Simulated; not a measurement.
All numbers below come from an electronic-structure code, DFT PBE, scalar-relativistic, plane waves, PAW. Cutoff 420 eV, Γ-centred meshes of about 0.25 Å⁻¹ or finer for metals and 0.3 Å⁻¹ for insulators (2π included), Gaussian smearing. No spin polarisation.

Relaxed structures of BeI2, with energies over the first row. Coordination counts I atoms around Be (those within 1.25 times the shortest such distance or 1.15 times the sum of covalent radii, 1.27 where that leaves under three).

```
#    form            sites  V (Å³/atom)  coordination  ΔE (meV/atom)
1   P-4m2      Be 1d; I 2g         37.7          Be 4              0
2  P2_1/m  Be 2e; I 2e, 2e         40.8          Be 3            101
```

A further structure, relaxed alike:

```
Be I
1.0
     7.74897    0.00000    0.00000
     0.00000    6.84853    0.00000
    -1.83405    0.00000    5.85419
Be I
2 4
Direct
  0.00000 0.49993 0.25000
  0.00000 0.50007 0.75000
  0.82002 0.69393 0.43202
  0.82002 0.30607 0.93202
  0.17998 0.69393 0.06798
  0.17998 0.30607 0.56798
```

Problem. Place it among the others.

Solution. It is the lowest, 46 meV/atom below row 1, with space group P2/c (No. 13) and 51.8 Å³/atom. Counting I atoms around Be, this cell and row 1 both have Be 4. Be is surrounded by 4 I at 2.43 Å and 2 Be at 3.07 Å; I has 2 Be at 2.43 Å.

No dispersion correction is applied, so the spacing and binding between layers, chains or molecules are poorly described (P2/c, P-4m2, P2_1/m), and this can change margins and order among such cells. Spin–orbit coupling, which can matter for I, is left out. With atoms moved at random, row 1 and the further cell came back. Row 2 had no clear such test and can be a saddle point. The part of the Crystallography Open Database at hand lists BeI2 in space groups No. 72, 142; no cell shown has one of them. Some structure types and database cells were kept out of the candidates from the start, so a known form may be missing.

Wall times, where recorded: PBE cell relaxation (3 runs, 3 to 6 atoms), 8.2 to 78 s each on one thread; PBE phonon run, 2.5 min on 3 threads. They ran on Intel Xeon 6975P-C (Granite Rapids). Launch command of the longest: `dft run input.yaml --threads 3 --pin off --max-ram 7680MiB --backend cpu --events-out ev --progress --plain --runs-dir out`. The times give a sense of scale, and aren't a controlled comparison. The hosts were shared with other jobs. The program was a development build.
